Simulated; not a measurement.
# Energy ranking of TiAl3 structures

Method: DFT PBE, scalar-relativistic, plane waves, PAW. Settings: cutoff 420 eV, Γ-centred meshes spaced at most about 0.3 Å⁻¹, and about 0.25 Å⁻¹ or finer for metals (2π included), Gaussian smearing. Cells run with spin keep no moment; the others have no spin polarisation.

Energies over the elements count from the elements' standard structures at the same level, with no fitted energy shifts.

Temperature and zero-point effects are left out. Only the structures computed here compete, so a lower one can exist. The k mesh leaves some 4 meV/atom of noise in the energy of each metallic cell.

Invented guesses and database cells were relaxed alike, and ends that match in structure were merged. ΔE counts from the first row. Coordination counts all near atoms (those within 1.25 times the shortest distance at each site; a plus sign parts nearer from farther groups; a slash parts the counts of unlike sites). The ends were matched against large subsets of the Crystallography Open Database and the Materials Project, so a missing match doesn't prove that a structure is unreported.

```csv
#,reached from,type and space group,atoms,Å³/atom,coordination,ΔE (meV/atom),gap on mesh (eV),in databases,checks
1,a cell proposed by chemical analogy,I4/mmm (No. 139),8,15.8,"Ti 12, Al 12",0,0.00,no match,-
2,a Materials Project cell,"TiAl3 (D0_22), I4/mmm (No. 139)",4,15.9,"Ti 12, Al 12",5,0.00,Materials Project,no imaginary mode at Γ (other wave vectors untested)
3,a Materials Project cell,"Cu3Au (L1_2), Pm-3m (No. 221)",4,15.8,"Ti 12, Al 12",33,0.00,Materials Project,no imaginary mode on a 2×2×2 q mesh
4,a cell proposed by chemical analogy,P6_3/mmc (No. 194),16,15.8,"Ti 12, Al 12",66,0.00,no match,-
5,La3Mg type (P6_3/mmc),"Ni3Sn (D0_19), P6_3/mmc (No. 194)",8,15.9,"Ti 12, Al 12",85,0.00,no match,-
6,Mn3Fe type (Pmmm),Pmmm (No. 47),4,16.3,"Ti 12, Al 12",151,0.00,no match,-
7,a Materials Project cell,Pmm2 (No. 25),4,16.3,"Ti 12, Al 12",162,0.00,Materials Project,-
8,Co3H type (P6_3/mmc),P6_3/mmc (No. 194),8,16.7,"Ti 12, Al 12",307,0.00,no match,-
9,random cell,P4/mmm (No. 123),4,18.2,"Ti 12, Al 6/9",345,0.00,no match,-
10,random cell,"BiF3 (D0_3), Fm-3m (No. 225)",4,16.3,"Ti 8+6, Al 8+6",438,0.00,no match,-
11,random cell,P4/mmm (No. 123),4,19.7,"Ti 6, Al 6",828,0.00,no match,-
12,random cell,P4mm (No. 99),4,24.8,"Ti 5, Al 5/8",992,0.00,no match,-
```

The first two are tied within the noise. The first: Space group I4/mmm (No. 139), tetragonal, a = 3.899 Å, c = 16.662 Å. Around Ti lie 12 Al at 2.76–2.93 Å; Al on a site of symmetry mmm is surrounded by 8 Al at 2.76–2.85 Å and 4 Ti at 2.78 Å; Al on a site of symmetry -4m2 is surrounded by 8 Al at 2.76–2.85 Å and 4 Ti at 2.93 Å; Al on a site of symmetry 4mm is surrounded by 4 Ti at 2.76 Å and 8 Al at 2.85 Å. Its energy over the elements is −0.40 eV/atom. Whether it is stable depends on the other phases of the system, which aren't compared here. It is an invented cell; the lowest one relaxed from a database has the TiAl3 (D0_22) type, space group I4/mmm (No. 139) and lies 5 meV/atom higher.

```
Ti Al
1.0
    -1.94938    1.94938    8.33104
     1.94938   -1.94938    8.33104
     1.94938    1.94938   -8.33104
Ti Al
2 6
Direct
  0.11904 0.11904 0.00000
  0.88096 0.88096 0.00000
  0.50000 0.00000 0.50000
  0.00000 0.50000 0.50000
  0.75000 0.25000 0.50000
  0.62492 0.62492 0.00000
  0.25000 0.75000 0.50000
  0.37508 0.37508 0.00000
```

The second: Space group I4/mmm (No. 139), tetragonal, a = 3.845 Å, c = 8.622 Å. Around Ti lie 4 Al at 2.72 Å and 8 Al at 2.89 Å; Al on a site of symmetry 4/mmm is surrounded by 4 Ti at 2.72 Å and 8 Al at 2.89 Å; Al on a site of symmetry -4m2 is surrounded by 4 Al at 2.72 Å, 4 Al at 2.89 Å and 4 Ti at 2.89 Å. Counting all near atoms, the first and the second both have Ti 12, Al 12. Shaken at random and relaxed again, row 3 came back. Cells without such a test can be saddle points. Some types were kept out of the candidates beforehand, so the set may lack a known form.
